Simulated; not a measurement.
A trial cell of Zr3TiB4, before relaxation:

```cif
data_structure
_symmetry_space_group_name_H-M 'P 1'
_symmetry_Int_Tables_number 1
_cell_length_a 3.1300
_cell_length_b 3.1300
_cell_length_c 11.8000
_cell_angle_alpha 90.000
_cell_angle_beta 90.000
_cell_angle_gamma 120.000
_cell_volume 100.12
loop_
_atom_site_label
_atom_site_type_symbol
_atom_site_fract_x
_atom_site_fract_y
_atom_site_fract_z
_atom_site_occupancy
Zr1 Zr 0.00000 0.00000 0.70500 1
Zr2 Zr 0.00000 0.00000 0.29500 1
Zr3 Zr 0.33333 0.66667 0.50000 1
Ti1 Ti 0.00000 0.00000 0.00000 1
B1 B 0.33333 0.66667 0.85500 1
B2 B 0.66667 0.33333 0.85500 1
B3 B 0.33333 0.66667 0.14500 1
B4 B 0.66667 0.33333 0.14500 1
```

Theory: DFT PBE, scalar-relativistic, plane waves, PAW. Cutoff 420 eV, Gaussian smearing, Γ-centred meshes. Cell and atoms relax first on a coarse mesh, the cell is then made exact in the group found at 0.06 to 0.08 Å, and last on a converged mesh; the steps can't lower the symmetry of their start. No spin polarisation.

A guess keeps its type if space group and coordination stay and the shape of the cell changes little (axis ratios within about 15 %, angles within 6°); the volume may change.

Question: Does this structure survive the relaxation?

Answer: It keeps its type. The symmetry stays P-6m2 (No. 187). The volume per atom grows by 3.5 %, from 12.5 to 13.0 Å³. The shortest distance goes from 1.81 Å (B–B) to 1.80 Å (B–B). The ratio c/a of the conventional cell changes by a factor of 1.04. Counting neighbours within 15 % of an atom's shortest distance, the start has B 3, Ti 12, Zr 6/12 and the end B 3, Ti 12, Zr 6/12.

Formation energies are uncorrected and refer to the elements' standard structures at the same level.

Question: At what energy does it end?

Answer: −0.74 eV/atom. It lies below the elements, which doesn't yet make it stable against other compounds or structures.

The last run used a 12×12×4 mesh (in the run's order of axes) for its 8-atom cell and Gaussian smearing of 0.10 eV. A later test with randomly moved atoms came back to the same energy, though modes that don't fit the test's cell weren't probed.

In counts of neighbours, a slash parts the counts of unlike sites.

Wall time of the runs with 8 atoms in the input, where recorded: PBE single point, 16 s; PBE cell relaxation (2 runs), 18 to 77 s each. They ran on one thread of Intel Xeon Platinum 8488C (Sapphire Rapids). Launch command: `dft run input.yaml --threads 1 --pin off --max-ram 2560MiB --backend cpu --events-out ev --progress --plain --runs-dir out`. The times give a sense of scale, and aren't a controlled comparison. The hosts were shared with other jobs. The program was a development build.
